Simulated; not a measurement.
RbTlS: rattling a relaxed structure

The cell was found from a structure generator's guess, not taken from experiment.

Theory: DFT PBE, scalar-relativistic, plane waves, PAW. Cutoff 420 eV; k points 6×6×4 on the computed 6-atom cell (Γ-centred); Gaussian smearing, width 0.02 eV; no spin polarisation.

The cell below (6 atoms, space group P6_3mc (No. 186)) is relaxed within its symmetry.

```
Rb Tl S
1.0
     4.44300    0.00000    0.00000
    -2.22150    3.84775    0.00000
     0.00000    0.00000   12.80262
Rb Tl S
2 2 2
Direct
  0.00000 0.00000 0.22890
  0.00000 0.00000 0.72890
  0.33333 0.66667 0.46748
  0.66667 0.33333 0.96748
  0.33333 0.66667 0.07763
  0.66667 0.33333 0.57763
```

For the test a repeat of it with 12 atoms (edges 4.44, 7.70, 12.80 Å) was strained at random (σ = 1.5 % a component), the atoms were moved at random (σ = 0.05 Å), and all was relaxed again on a coarse 4×2×1 mesh (in the run’s order of axes) with 0.10 eV smearing, with no symmetry imposed.

These runs have no spin–orbit coupling, which can matter for Tl.

**Question.** What happens?

**Answer.** It returns, within 1 meV/atom of the unmoved cell on that mesh and with the same symmetry when read at 0.1 Å (P2_1 at 0.01 Å, so small strains and shifts remain). No instability shows in this cell; modes of other wave vectors, which need another repeat, aren't tested.

Wall time of the runs, where recorded: PBE single point (12 atoms), 9.4 s; PBE cell relaxation (2 runs, 6 to 12 atoms), 62 to 79 s each. They ran on one thread of Intel Xeon Platinum 8259CL (Skylake/Cascade Lake). Each time covers all that its run computed. The hosts were shared, so the times are rough. The program was a development build.
